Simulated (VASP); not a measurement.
A run of VASP 6.6.1:

INCAR

```
SYSTEM = Si16N15O8
ALGO     = Fast           ! electronic algorithm
EDIFF    = 1E-6           ! SCF threshold, eV
ENCUT    = 520            ! plane-wave cutoff, eV
GGA      = PS             ! functional
ISIF     = 2              ! what is computed and relaxed
ISMEAR   = -1             ! smearing method
LASPH    = .True.         ! aspherical terms in the spheres
LCHARG   = .False.        ! write CHGCAR
LREAL    = Auto         
LWAVE    = .False.        ! write WAVECAR
NBANDS   = 118            ! bands
NELECT   = 185.0        
NELM     = 100            ! most SCF steps
PREC     = Accurate       ! precision mode
SIGMA    = 0.01           ! smearing width, eV
```

Contents of KPOINTS:

```
Automatic mesh
0
Gamma
  1 1 1
  0.25 0.25 0.25
```

Contents of POSCAR:

```
Si16N15O8
1.0
    0.0000000000     -5.5169114700     -4.8648262500
    8.9209314200      0.0000000000     -4.8648262500
    8.9209314200     -5.5169114700      0.0000000000
Si N O
16 15 8
Direct
    0.2007039400      0.5282075300      0.1483748400
    0.2007039400      0.5282075300      0.6483748400
    0.7007039400      0.0282075300      0.1483748400
    0.7007039400      0.0282075300      0.6483748400
    0.2782075300      0.9507039400      0.3727136900
    0.2782075300      0.9507039400      0.8727136900
    0.7782075300      0.4507039400      0.3727136900
    0.7782075300      0.4507039400      0.8727136900
    0.1016251600      0.1272863100      0.0492960600
    0.1016251600      0.1272863100      0.5492960600
    0.6016251600      0.6272863100      0.0492960600
    0.6016251600      0.6272863100      0.5492960600
    0.3772863100      0.3516251600      0.4717924700
    0.3772863100      0.3516251600      0.9717924700
    0.8772863100      0.8516251600      0.4717924700
    0.8772863100      0.8516251600      0.9717924700
    0.0207792500      0.3629477800      0.3551573600
    0.0207792500      0.3629477800      0.8551573600
    0.5207792500      0.8629477800      0.3551573600
    0.5207792500      0.8629477800      0.8551573600
    0.1129477800      0.7707792500      0.0111156100
    0.1129477800      0.7707792500      0.5111156100
    0.6129477800      0.2707792500      0.0111156100
    0.6129477800      0.2707792500      0.5111156100
    0.3948426400      0.4888843900      0.2292207500
    0.8948426400      0.9888843900      0.2292207500
    0.8948426400      0.9888843900      0.7292207500
    0.2388843900      0.1448426400      0.1370522200
    0.2388843900      0.1448426400      0.6370522200
    0.7388843900      0.6448426400      0.1370522200
    0.7388843900      0.6448426400      0.6370522200
    0.2848260300      0.4971759600      0.0028240400
    0.2848260300      0.4971759600      0.5028240400
    0.7848260300      0.9971759600      0.0028240400
    0.7848260300      0.9971759600      0.5028240400
    0.2471759600      0.0348260300      0.4651739700
    0.2471759600      0.0348260300      0.9651739700
    0.7471759600      0.5348260300      0.4651739700
    0.7471759600      0.5348260300      0.9651739700
```

Potentials or basis: VASP PAW PBE potentials, release 64 (Si, N, O).

Command:

```sh
$ cat potpaw_PBE.64/Si/POTCAR potpaw_PBE.64/N/POTCAR potpaw_PBE.64/O/POTCAR > POTCAR
$ mpirun -np 1 vasp_std > vasp.out
```

Hardware: 1 thread of Intel(R) Xeon(R) Platinum 8375C CPU @ 2.90GHz (Ice Lake), on a shared host.

Task: Estimate the wall time of this run.

Result: It took 9.4 min on 1 thread of Intel(R) Xeon(R) Platinum 8375C CPU @ 2.90GHz (Ice Lake) (shared host), peak memory 0.76 GiB. Counts: scf iterations 18, k points 4.
